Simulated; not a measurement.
Notes on MnVAs

```xyz
6
Lattice="3.5475 0.0083 0.0333 0.0083 3.8550 -0.0055 0.0580 -0.0096 6.5341" Properties=species:S:1:pos:R:3 pbc="T T T"
Mn    0.2244    1.7115    2.1634
Mn    1.8478    3.8266    4.3040
V     3.4063    3.7307    0.0788
V     1.8233    2.0209    0.0525
As    0.0831    1.9938    4.6112
As    1.8092    0.0563    1.7268
```

Single point with HSE06, collinear spin. Cutoff 420 eV, PAW datasets, 5×5×3 Γ-centred k mesh, gaussian filling (width 0.0369 eV).

Magnetic state (reached from a saved solution, and it need not be the lowest): Mn1 up, Mn2 up, V3 up, V4 down.

(1) How large are the moments?

(2) What does the stress say?

(3) Is there a gap?

(4) Describe some of the short contacts.

(5) Which element gives electrons and which takes them?

Origin: a strained cell with displaced atoms, so it need not be a known compound. Caveats: the k mesh is coarse if the cell is a metal; atoms or cell far from equilibrium; the exchange threshold is loose for a stress; the SCF threshold is loose for a stress.

## Answers

(1) Mn1 +4.12, Mn2 +4.22, V3 +1.56, V4 -1.84 μB of spin moment in Bader basins; net size 8.08 μB a cell.

(2) The pressure is 12.7 GPa (compression positive), so with the atoms held at these fractions the cell would first expand; the forces are large, so a full relaxation may end otherwise. The principal stresses 5.3, 11.2, 21.5 GPa differ, so its shape would change too.

(3) It is a metal, with about 0.97 states/eV a cell as the mean within 0.25 eV of the Fermi level, mostly V d (44 %), Mn d (25 %) and As p (18 %).

(4) V–As at 2.29 Å: least valence density 0.56 e/Å³ and ELF 0.32 there. V–V at 2.33 Å: least valence density 0.53 e/Å³ and ELF 0.34 there. Mn–As at 2.33 Å: least valence density 0.51 e/Å³ and ELF 0.34 there. These are pseudo-fields; inside the PAW spheres they differ from the all-electron ones.

(5) Bader charges in e: Mn +0.69 to +0.75, V +0.63 to +0.67, As -1.39 to -1.35. In the mean Mn gives up most and As takes most.

Cost: the run behind this (6 atoms in its input) took 18 min on 2 threads (processor not recorded). The program was a development build.
